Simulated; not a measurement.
The calculation used DFT PBE, scalar-relativistic, plane waves, PAW, and for the lanthanide a 4f-in-core norm-conserving potential. Settings: cutoff 630 eV, Γ-centred meshes spaced at most about 0.3 Å⁻¹, and about 0.25 Å⁻¹ or finer for metals (2π included), Gaussian smearing. No spin polarisation in the final relaxations.

These are static total energies at zero pressure. All come from trial cells, and lower structures may exist.

Question: Which of these relaxed structures of Dy₃Hf is the lowest in energy?
A.

```
Dy Hf
1.0
     6.14743    0.00000    0.00000
     0.00000    6.14743    0.00000
     0.00000    0.00000    6.14743
Dy Hf
6 2
Direct
  0.25000 0.00000 0.50000
  0.50000 0.75000 0.00000
  0.75000 0.00000 0.50000
  0.50000 0.25000 0.00000
  0.00000 0.50000 0.75000
  0.00000 0.50000 0.25000
  0.00000 0.00000 0.00000
  0.50000 0.50000 0.50000
```

B.

```
Dy Hf
1.0
     4.82265    0.00000    0.00000
     0.00000    4.82265    0.00000
     0.00000    0.00000    4.82265
Dy Hf
3 1
Cartesian
  0.0000 2.4113 2.4113
  2.4113 2.4113 0.0000
  2.4113 0.0000 2.4113
  0.0000 0.0000 0.0000
```

C.

```
Dy Hf
1.0
     0.00000    3.83769    3.83769
     3.83769    0.00000    3.83769
     3.83769    3.83769    0.00000
Dy Hf
3 1
Direct
  0.25000 0.25000 0.25000
  0.75000 0.75000 0.75000
  0.50000 0.50000 0.50000
  0.00000 0.00000 0.00000
```

D.

```
Dy Hf
1.0
     6.98944    0.00000    0.00000
    -3.49472    6.05303    0.00000
     0.00000    0.00000    5.41235
Dy Hf
6 2
Direct
  0.82690 0.65381 0.25000
  0.17310 0.82690 0.75000
  0.34619 0.17310 0.25000
  0.17310 0.34619 0.75000
  0.82690 0.17310 0.25000
  0.65381 0.82690 0.75000
  0.33333 0.66667 0.25000
  0.66667 0.33333 0.75000
```

Answer: D. It has the Ni3Sn (D0_19) type, space group P6_3/mmc (No. 194); the next, B, with the Cu3Au (L1_2) type, space group Pm-3m (No. 221), lies 26 meV/atom higher. Counting all near atoms (those within 1.25 times the shortest distance at each site), the lowest and the next both have Dy 12, Hf 12. Even the lowest lies +0.10 eV/atom against the elements.

Spin–orbit coupling, which can matter for Hf, is left out. A magnetic state wasn't ruled out in cells without spin, among them P6_3/mmc, Fm-3m, Pm-3n. Cells relaxed within their symmetry can be saddle points. Some structure types and database cells were kept out of the candidates from the start, so a known form may be missing.

The lanthanide is trivalent by construction, without f bands, f moments or other valences. The reference runs of the other elements, and any phases without the lanthanide, used 420 eV, which shifts energies against them by under 10 meV/atom. The lanthanide's reference is the lowest of its hcp, dhcp and fcc cells.

Timing: 4 of the runs behind this (PBE cell relaxation; inputs of 4 to 8 atoms) needed 2.1 to 13 min of wall time each, on one thread of Intel Xeon at 2.5 GHz (Skylake/Cascade Lake). Launch command: `dft run input.yaml --threads 1 --pin off --max-ram 2560MiB --backend cpu --events-out ev --progress --plain --runs-dir out`. The hosts were shared, and the program was a development build.
